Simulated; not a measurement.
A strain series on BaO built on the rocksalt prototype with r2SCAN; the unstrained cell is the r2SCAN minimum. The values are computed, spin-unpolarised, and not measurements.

Input of the unstrained run:
```yaml
crystal:
  lattice:
    - [0.0, 2.7719426816, 2.7719426816]
    - [2.7719426816, 0.0, 2.7719426816]
    - [2.7719426816, 2.7719426816, 0.0]
  atoms:
    - { symbol: Ba, position: [0.0, 0.0, 0.0] }
    - { symbol: O, position: [0.5, 0.5, 0.5] }
kpoints:
  mp_grid: { grid: [8, 8, 8] }
  band_path:
    path:
      - [0.0, 0.0, 0.0]
      - [0.5, 0.0, 0.5]
      - [0.625, 0.25, 0.625]
      - [0.375, 0.375, 0.75]
      - [0.5, 0.5, 0.5]
      - [0.5, 0.25, 0.75]
      - [0.0, 0.5, 0.5]
    npoints: 1
hamiltonian:
  xc: r2scan
scf:
  occupations: { method: fixed }
  n_extra_bands: 4
output:
  forces: true
  stress: true
  eigenvalues: true
  write_density: true
  write_potential: true
  elf: true
  volumetric_format: npy
```

Its main results, and the levels near the gap at the points of the path (eV from the Fermi energy, bands numbered from 0, names kept under strain):
```
Crystal: 2 atoms, lattice volume = 42.597 Å³
Basis set: ecut = 500 eV, 1067 PW (Γ)
Symmetry: 48 space group operations
Space group: Fm-3m (ITA 225)
k-points: 29 of 512
Free energy (F): -6535.961964 eV
Fermi energy:    8.315181 eV
--- Stress (GPa, compression-positive) ---
        0.004892       0.000000       0.000000
        0.000000       0.004892       0.000000
        0.000000       0.000000       0.004892
  P = ⅓ Tr σ = 0.0049 GPa (0.049 kbar)
```
```tsv
point	band_5	band_6	band_7	band_8	band_9	band_10
Γ	-0.468	-0.468	-0.468	4.180	5.182	5.182
X	-0.231	-0.231	0.000	2.376	6.606	9.004
U	-0.939	-0.778	-0.151	3.767	6.821	7.624
K	-0.939	-0.778	-0.151	3.767	6.821	7.624
L	-1.936	-1.485	-1.485	5.345	7.698	7.698
W	-1.353	-0.219	-0.219	4.922	4.922	7.473
(0,1/2,1/2)	-0.231	-0.231	0.000	2.376	6.606	9.004
```

Epitaxial -4.0 % in the xy plane, free normal strain +3.23 %. The input changes in these blocks:
```yaml
crystal:
  lattice:
    - [0.0, 2.6610649743, 2.861546853]
    - [2.6610649743, 0.0, 2.861546853]
    - [2.6610649743, 2.6610649743, 0.0]
  atoms:
    - { symbol: Ba, position: [0.0, 0.0, 0.0] }
    - { symbol: O, position: [0.5, 0.5, 0.5] }
output:
  forces: true
  stress: true
  eigenvalues: true
```

```
Crystal: 2 atoms, lattice volume = 40.527 Å³
Basis set: ecut = 500 eV, 1015 PW (Γ)
Symmetry: 16 space group operations
Space group: I4/mmm (ITA 139)
k-points: 59 of 512
Free energy (F): -6535.888273 eV
Fermi energy:    9.194782 eV
--- Stress (GPa, compression-positive) ---
        7.657013       0.000000       0.000000
        0.000000       7.657013       0.000000
        0.000000       0.000000       0.043328
  P = ⅓ Tr σ = 5.1191 GPa (51.191 kbar)
```
```tsv
point	band_5	band_6	band_7	band_8	band_9	band_10
Γ	-1.007	-0.676	-0.676	4.040	4.639	5.195
X	-0.763	-0.247	0.000	1.975	6.608	8.824
U	-1.325	-1.006	-0.165	3.420	6.598	7.677
K	-1.266	-1.134	-0.675	3.756	6.886	7.642
L	-2.323	-1.946	-1.918	5.204	7.636	7.793
W	-1.793	-0.767	-0.320	4.860	5.025	7.370
(0,1/2,1/2)	-0.763	-0.247	0.000	1.975	6.608	8.824
```

r2SCAN: the gap goes from 2.376 to 1.975 eV (-0.401 eV).

Epitaxial -3.0 % in the xy plane, free normal strain +2.37 %. The input changes in these blocks:
```yaml
crystal:
  lattice:
    - [0.0, 2.6887844011, 2.8376618204]
    - [2.6887844011, 0.0, 2.8376618204]
    - [2.6887844011, 2.6887844011, 0.0]
  atoms:
    - { symbol: Ba, position: [0.0, 0.0, 0.0] }
    - { symbol: O, position: [0.5, 0.5, 0.5] }
```

```
Crystal: 2 atoms, lattice volume = 41.030 Å³
Basis set: ecut = 500 eV, 1015 PW (Γ)
Symmetry: 16 space group operations
Space group: I4/mmm (ITA 139)
k-points: 59 of 512
Free energy (F): -6535.922374 eV
Fermi energy:    8.965192 eV
--- Stress (GPa, compression-positive) ---
        5.348891       0.000000       0.000000
        0.000000       5.348891       0.000000
        0.000000       0.000000       0.021593
  P = ⅓ Tr σ = 3.5731 GPa (35.731 kbar)
```
```tsv
point	band_5	band_6	band_7	band_8	band_9	band_10
Γ	-0.864	-0.620	-0.620	4.127	4.785	5.189
X	-0.619	-0.245	0.000	2.078	6.624	8.897
U	-1.208	-0.955	-0.161	3.509	6.680	7.685
K	-1.176	-1.036	-0.534	3.763	6.872	7.641
L	-2.217	-1.817	-1.795	5.250	7.649	7.769
W	-1.673	-0.619	-0.293	4.875	5.002	7.401
(0,1/2,1/2)	-0.619	-0.245	0.000	2.078	6.624	8.897
```

r2SCAN: the gap goes from 2.376 to 2.078 eV (-0.298 eV).

Epitaxial -2.0 % in the xy plane, free normal strain +1.54 %. The input changes in these blocks:
```yaml
crystal:
  lattice:
    - [0.0, 2.7165038279, 2.8147404436]
    - [2.7165038279, 0.0, 2.8147404436]
    - [2.7165038279, 2.7165038279, 0.0]
  atoms:
    - { symbol: Ba, position: [0.0, 0.0, 0.0] }
    - { symbol: O, position: [0.5, 0.5, 0.5] }
```

```
Crystal: 2 atoms, lattice volume = 41.542 Å³
Basis set: ecut = 500 eV, 1039 PW (Γ)
Symmetry: 16 space group operations
Space group: I4/mmm (ITA 139)
k-points: 59 of 512
Free energy (F): -6535.945145 eV
Fermi energy:    8.742533 eV
--- Stress (GPa, compression-positive) ---
        3.323565       0.000000       0.000000
        0.000000       3.323565       0.000000
        0.000000       0.000000       0.008284
  P = ⅓ Tr σ = 2.2185 GPa (22.185 kbar)
```
```tsv
point	band_5	band_6	band_7	band_8	band_9	band_10
Γ	-0.727	-0.567	-0.567	4.176	4.924	5.185
X	-0.483	-0.242	0.000	2.180	6.628	8.952
U	-1.103	-0.902	-0.157	3.597	6.744	7.677
K	-1.092	-0.943	-0.399	3.767	6.856	7.638
L	-2.118	-1.697	-1.683	5.289	7.664	7.746
W	-1.560	-0.478	-0.267	4.890	4.977	7.429
(0,1/2,1/2)	-0.483	-0.242	0.000	2.180	6.628	8.952
```

r2SCAN: the gap goes from 2.376 to 2.180 eV (-0.196 eV).

Another run changes these blocks:
```yaml
crystal:
  lattice:
    - [0.0, 2.7442232547, 2.7928485622]
    - [2.7442232547, 0.0, 2.7928485622]
    - [2.7442232547, 2.7442232547, 0.0]
  atoms:
    - { symbol: Ba, position: [0.0, 0.0, 0.0] }
    - { symbol: O, position: [0.5, 0.5, 0.5] }
output:
  forces: true
  stress: true
  eigenvalues: true
```

```
Crystal: 2 atoms, lattice volume = 42.065 Å³
Basis set: ecut = 500 eV, 1067 PW (Γ)
Symmetry: 16 space group operations
Space group: I4/mmm (ITA 139)
k-points: 59 of 512
Free energy (F): -6535.957941 eV
Fermi energy:    8.525979 eV
--- Stress (GPa, compression-positive) ---
        1.550762       0.000000       0.000000
        0.000000       1.550762       0.000000
        0.000000       0.000000       0.001781
  P = ⅓ Tr σ = 1.0344 GPa (10.344 kbar)
```
```tsv
point	band_5	band_6	band_7	band_8	band_9	band_10
Γ	-0.595	-0.516	-0.516	4.192	5.057	5.183
X	-0.354	-0.238	0.000	2.279	6.622	8.987
U	-1.013	-0.843	-0.154	3.683	6.791	7.657
K	-1.013	-0.858	-0.272	3.768	6.839	7.632
L	-2.024	-1.587	-1.579	5.320	7.680	7.722
W	-1.454	-0.345	-0.242	4.906	4.951	7.453
(0,1/2,1/2)	-0.354	-0.238	0.000	2.279	6.622	8.987
```

Question: Which strain is this, and what did it do?

Answer: Epitaxial -1.0 % in the xy plane, free normal strain +0.75 %, atoms relaxed again. r2SCAN: the gap goes from 2.376 to 2.279 eV (-0.097 eV).

The runs are scalar-relativistic, without spin-orbit coupling.

Timing: 5 timed runs behind this (r2SCAN single point; inputs of 2 atoms) took 1.5 to 2.2 s of wall time each (median 2.2 s), on 2 threads of AMD EPYC 7R13 (Zen 3). Launch command: `dft run input.yaml --threads 2 --pin off --max-ram 29491MiB --backend cpu --events-out ev --progress --plain --runs-dir out`. The hosts were shared, and the program was a development build.
